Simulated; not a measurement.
BaCaTe₂ as one 4-atom ordering (R-3m) on the rocksalt lattice, relaxed with r2SCAN, was run in a plane-wave code under altered settings. All numbers are computed, without spin polarisation but where a row says otherwise.

```
Ca Ba Te
1.0
     2.37387    1.37056    7.77908
    -2.37387    1.37056    7.77908
     0.00000   -2.74111    7.77908
Ca Ba Te
1 1 2
Direct
  0.00000 0.00000 0.00000
  0.50000 0.50000 0.50000
  0.25848 0.25848 0.25848
  0.74152 0.74152 0.74152
```

The base run's other keys:
```yaml
kpoints:
  mp_grid: { grid: [4, 4, 4] }
hamiltonian:
  xc: hse06
scf:
  occupations: { method: fixed }
  n_extra_bands: 5
```

It takes 15 iterations with 2935 plane waves at 420 eV and 13 k points, and leaves a mean stress of -0.15 GPa. The gap over this mesh is 2.197 eV. It ran on 4 threads of Arm Neoverse V1, with other jobs on the host.

Outcomes, with energy and stress as changes against the base:
```csv
setting,outcome,ΔF (meV/atom),Δ mean stress (GPa),gap on the mesh (eV),iterations,wall time
"PBE hybrid, exx coeff 1.0, omega 0.2078 1/Å",converged,–,-0.9,4.554,25,60 s
"PBE hybrid, exx coeff 0.5, omega 0.2078 1/Å",converged,–,-0.3,2.954,21,52 s
basis.ecutwfc: 500,converged,-0.6,0.0,2.197,15,65 s
```
A dash marks a value that wasn't obtained or can't be compared. Stress is positive in compression. The base took 44 s.

- PBE hybrid, exx coeff 1.0, omega 0.2078 1/Å. That is 100 % exact exchange, screened with ω = 0.2078 1/Å, against HSE06's 25 % screened at 0.208 1/Å. The mean stress moves by -0.9 GPa and the gap on the mesh by +2.357 eV (to 4.554). Totals of different functionals aren't comparable.
- PBE hybrid, exx coeff 0.5, omega 0.2078 1/Å. That is 50 % exact exchange, screened with ω = 0.2078 1/Å, against HSE06's 25 % screened at 0.208 1/Å. The mean stress moves by -0.3 GPa and the gap on the mesh by +0.757 eV (to 2.954). Totals of different functionals aren't comparable.

Within 1 meV an atom, 0.1 GPa and 0.005 eV of the base stay: basis.ecutwfc: 500.

Spin-orbit coupling is left out, which matters wherever the heavy atoms make up the band edges.

The program warns that its thresholds are loose for a hybrid's stress.
